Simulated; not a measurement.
# B5Ru3: competing structures

These are results of DFT PBE, scalar-relativistic, plane waves, PAW, not measurements. All cells share a 420 eV cutoff and Γ-centred k meshes spaced at most about 0.3 Å⁻¹ (about 0.25 or finer for metals, 2π included). No spin polarisation.

Energies over the elements count from the elements' standard structures at the same level, with no fitted energy shifts.

These are static total energies at zero pressure. The comparison covers the computed candidates alone. The k mesh leaves some 4 meV/atom of noise in the energy of each metallic cell.

Invented guesses were relaxed alike, and ends that match in structure were merged. ΔE counts from the first row. Coordination counts B atoms around Ru (those within 1.25 times the shortest such distance or 1.15 times the sum of covalent radii, 1.27 where that leaves under three; a slash parts the counts of unlike sites). The ends were matched against large subsets of the Crystallography Open Database and the Materials Project, so a missing match doesn't prove that a structure is unreported.

```
#                         reached from  type and space group  atoms  Å³/atom  coordination  ΔE (meV/atom)  gap on mesh (eV)  in databases
1  a cell proposed by chemical analogy       P-6m2 (No. 187)      8      9.3        Ru 7/8              0              0.00      no match
2  a cell proposed by chemical analogy         R3m (No. 160)      8      9.3        Ru 7/8             55              0.00      no match
3  a cell proposed by chemical analogy       P-6m2 (No. 187)      8      9.3        Ru 7/8             57              0.00      no match
```

The lowest: Space group P-6m2 (No. 187), hexagonal, a = 2.923 Å, c = 10.028 Å. B on a site of symmetry 3m is surrounded by 3 B at 1.86 Å and 4 Ru at 2.17–2.21 Å; around B on a second site of symmetry 3m lie 3 B at 1.86 Å and 4 Ru at 2.19–2.21 Å; around B on a site of symmetry -6m2 lie 6 Ru at 2.20 Å; Ru on a site of symmetry 3m is surrounded by 7 B at 2.17–2.20 Å; Ru on a site of symmetry -6m2 has 8 B at 2.21 Å. Its energy over the elements is −0.31 eV/atom. A negative formation energy is needed for stability but isn't enough: competing phases decide. An observed structure of this formula, if there is one, may be missing.

```
B Ru
1.0
     2.92285    0.00000    0.00000
    -1.46143    2.53127    0.00000
     0.00000    0.00000   10.02764
B Ru
5 3
Direct
  0.00000 0.00000 0.64260
  0.33333 0.66667 0.72026
  0.00000 0.00000 0.35740
  0.33333 0.66667 0.27974
  0.33333 0.66667 0.00000
  0.00000 0.00000 0.14058
  0.00000 0.00000 0.85942
  0.33333 0.66667 0.50000
```

The second: Space group R3m (No. 160), trigonal, a = 2.908 Å, c = 30.461 Å. B on its first site has 3 B at 1.82 Å and 4 Ru at 2.20–2.22 Å; B on its second site has 3 B at 1.82 Å and 4 Ru at 2.16–2.24 Å; B on its third site is surrounded by 6 Ru at 2.17–2.24 Å; Ru on its first site is surrounded by 7 B at 2.16–2.21 Å; 4 more sites not described. Counting B atoms around Ru, the first and the second both have Ru 7/8. The first and the second both hold B–B nets. Cells relaxed within their symmetry can be saddle points.

```
B Ru
1.0
     1.45386    0.83939   10.15379
    -1.45386    0.83939   10.15379
     0.00000   -1.67877   10.15379
B Ru
5 3
Direct
  0.42792 0.42792 0.42792
  0.11801 0.11801 0.11801
  0.66505 0.66505 0.66505
  0.88237 0.88237 0.88237
  0.57265 0.57265 0.57265
  0.95338 0.95338 0.95338
  0.04709 0.04709 0.04709
  0.50006 0.50006 0.50006
```

Some structure types and database cells were kept out of the candidates from the start, so a known form may be missing.
